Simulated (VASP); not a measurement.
# Al: relaxation of the cell

Al, Fm-3m (no. 225), 1 atom in the cell. PBE; PAW potentials Al_GW (PBE set).

What the run is for: choice of potentials; Relaxation passes: 2.

## Input

INCAR.step1:
```
SYSTEM = Al
GGA      = PE             ! functional
ISMEAR   = 1              ! smearing method
SIGMA    = 0.1            ! smearing width, eV
LWAVE    = .FALSE.        ! write WAVECAR
LCHARG   = .FALSE.        ! write CHGCAR
NSW      = 60             ! ionic steps
PREC     = Accurate       ! precision mode
LASPH    = .TRUE.         ! aspherical terms in the spheres
LREAL    = .FALSE.        ! projectors in reciprocal space
ALGO     = Normal         ! electronic algorithm
EDIFF    = 1E-7           ! SCF threshold, eV
NELM     = 120            ! most SCF steps
GGA_COMPAT= .FALSE.      
IBRION   = 2              ! ionic algorithm
ISIF     = 3              ! what is computed and relaxed
EDIFFG   = -0.005         ! ionic threshold
NELMIN   = 4            
ENCUT    = 500            ! plane-wave cutoff, eV
```

INCAR.step3, as INCAR.step1 but for:
```
- NSW = 60
- IBRION = 2
- ISIF = 3
- EDIFFG = -0.005
- NELMIN = 4
+ ISIF = 2
```

KPOINTS:
```
k-points
0
Gamma
  14 14 14
```

POSCAR.step1:
```
Al
1.0
    0.0000000000      2.0248050000      2.0248050000
    2.0248050000      0.0000000000      2.0248050000
    2.0248050000      2.0248050000      0.0000000000
Al
1
Direct
    0.0000000000      0.0000000000      0.0000000000
```

Commands (each step's output is kept before the next begins):
```
cat potpaw_PBE.64/Al_GW/POTCAR > POTCAR
cp INCAR.step1 INCAR
cp POSCAR.step1 POSCAR
mpirun -np 1 vasp_std > vasp.out
cp CONTCAR POSCAR
mpirun -np 1 vasp_std > vasp.out
cp CONTCAR POSCAR
cp INCAR.step3 INCAR
mpirun -np 1 vasp_std > vasp.out
```

## Result

- Volume (A^3): 16.409
- Pressure left (GPa): 0.00
- Ionic steps: 4
- SCF steps in all: 45

Ionic steps, the passes one after another, each with its plane waves set up anew:

| Step | Energy (eV) | Volume (A^3/atom) | Pressure (GPa) | SCF steps |
|---|---|---|---|---|
| 1 | -3.74298 | 16.6027 | -0.92 | 12 |
| 2 | -3.74352 | 16.3756 | 0.16 | 5 |
| 3 | -3.74354 | 16.4086 | 0.00 | 4 |
| 4 | -3.74352 | 16.4086 | 0.00 | 12 |

The volume after each pass is 16.4086, 16.4086 A^3/atom.

VASP 6.6.1 took 16 s on 1 core (Intel Xeon Platinum 8488C (Sapphire Rapids)), a shared host.
